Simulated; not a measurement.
# Relaxing calcium (dhcp)

These are results of an electronic-structure code, DFT, LDA (PW92), plane waves (420 eV) with PAW, scalar-relativistic, not measurements. The PAW files were generated under PBE, with cores re-solved for the functional.

k-point mesh 9×9×3, Fermi-Dirac smearing 0.1 eV, no spin polarisation. Cell and atoms relax.

Starting structure:

```
Ca
1.0
     3.95159    0.00000    0.00000
    -1.97580    3.42218    0.00000
     0.00000    0.00000   12.90589
Ca
4
Cartesian
  0.0000 0.0000 0.0000
  0.0000 0.0000 6.4529
  0.0000 2.2815 3.2265
  1.9758 1.1407 9.6794
```

Problem. The pressure at the start is -2.1 GPa. By how much does the volume change?

Solution. From 43.63 to 38.23 Å³ per atom, -12.4 %. The final cell has a = 3.774 Å, c = 12.396 Å (c/a = 3.285).

Problem. How much energy does the relaxation gain?

Solution. 38.9 meV per atom.

Timing: the run behind this (4 atoms in its input) took 11 s on 2 threads (processor not recorded). The program was a development build.
